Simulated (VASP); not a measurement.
The system is SrNbO3.

```
Sr Nb O
1.0
     4.06969    0.00000    0.00000
     0.00000    4.06969    0.00000
     0.00000    0.00000    4.06969
Sr Nb O
1 1 3
Direct
  0.50000 0.50000 0.50000
  0.00000 0.00000 0.00000
  0.50000 0.00000 0.00000
  0.00000 0.50000 0.00000
  0.00000 0.00000 0.50000
```

The cell was built by a generator and needn't be a form met in nature.

```yaml
Program: VASP 6.6.1
Task: relaxation of cell and atoms
Functional: LDA
Potentials_or_basis: VASP PAW LDA potentials, release 64 (Sr_sv, Nb_sv, O)
Cutoff: 600 eV
k_mesh: 8 × 8 × 8
Occupations: gaussian, width 0.03 eV
Spin: no spin polarisation
```

At the start: pressure -11.0 GPa; volume 13.48 Å³/atom.

Task: Where does the relaxation end?

Result: Over 4 steps the energy falls by 29.6 meV/atom and the volume is 12.66 Å³/atom (-6.1 %); space group Pm-3m (No. 221, to 0.05 Å).

The path:
```
step  energy change (eV)  largest force (eV/Å)  pressure (GPa)  volume (Å³)
   1              0.0000                0.0000          -11.02        67.40
   2              0.0920                0.0000           18.01        58.76
   3             -0.1481                0.0000           -0.21        63.40
   4             -0.1482                0.0000            0.04        63.32
```

Final structure:
```
CELL_PARAMETERS angstrom
3.98576 0.00000 0.00000
0.00000 3.98576 0.00000
0.00000 0.00000 3.98576
ATOMIC_POSITIONS crystal
Sr 0.50000 0.50000 0.50000
Nb 0.00000 0.00000 0.00000
O 0.50000 0.00000 0.00000
O 0.00000 0.50000 0.00000
O 0.00000 0.00000 0.50000
```

Caveat: an odd number of electrons without spin polarisation forces a metal; a magnetic or distorted state may lie lower.

Run time: the LDA cell relaxation behind this (5 atoms in its input) took 2.6 min of wall time on one MPI rank of Intel Xeon Platinum 8488C (Sapphire Rapids). Launch command: `mpirun -np 1 vasp_std > vasp.out`. The host was shared with other jobs.
